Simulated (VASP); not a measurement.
# Be: band structure

Be, Im-3m (no. 229), 1 atom in the cell. PBE; PAW potentials Be (PBE set).

What the run is for: bands; Route: KPOINTS_OPT.

## Input

INCAR:
```
ALGO     = Normal         # electronic algorithm
EDIFF    = 1E-7           # SCF threshold, eV
ENCUT    = 500            # plane-wave cutoff, eV
GGA      = PE             # functional
GGA_COMPAT= False        
ISMEAR   = 1              # smearing method
LASPH    = True           # aspherical terms in the spheres
LCHARG   = False          # write CHGCAR
LREAL    = False          # projectors in reciprocal space
LWAVE    = False          # write WAVECAR
NBANDS   = 12             # bands
NELM     = 120            # most SCF steps
PREC     = Accurate       # precision mode
SIGMA    = 0.05           # smearing width, eV
```

KPOINTS:
```
Automatic mesh
0
Gamma
  29 29 29
  0 0 0
```

KPOINTS_OPT:
```
path GHNGPH,PN
12
line-mode
reciprocal
 0.0000000000  0.0000000000  0.0000000000  G
 0.5000000000 -0.5000000000  0.5000000000  H

 0.5000000000 -0.5000000000  0.5000000000  H
 0.0000000000  0.0000000000  0.5000000000  N

 0.0000000000  0.0000000000  0.5000000000  N
 0.0000000000  0.0000000000  0.0000000000  G

 0.0000000000  0.0000000000  0.0000000000  G
 0.2500000000  0.2500000000  0.2500000000  P

 0.2500000000  0.2500000000  0.2500000000  P
 0.5000000000 -0.5000000000  0.5000000000  H

 0.2500000000  0.2500000000  0.2500000000  P
 0.0000000000  0.0000000000  0.5000000000  N
```

POSCAR:
```
Be
1.0
   -1.2531209513      1.2531209513      1.2531209513
    1.2531209513     -1.2531209513      1.2531209513
    1.2531209513      1.2531209513     -1.2531209513
Be
1
Direct
    0.0000000000      0.0000000000      0.0000000000
```

Commands:
```
cat potpaw_PBE.64/Be/POTCAR > POTCAR
mpirun -np 1 vasp_std > vasp.out
```

## Result

- Smallest gap over path and mesh (eV): 0.000
- Fermi level (eV): 8.015

VASP 6.6.1 took 23 s on 1 core (AMD EPYC 9R45 (Zen 5)), a shared host.
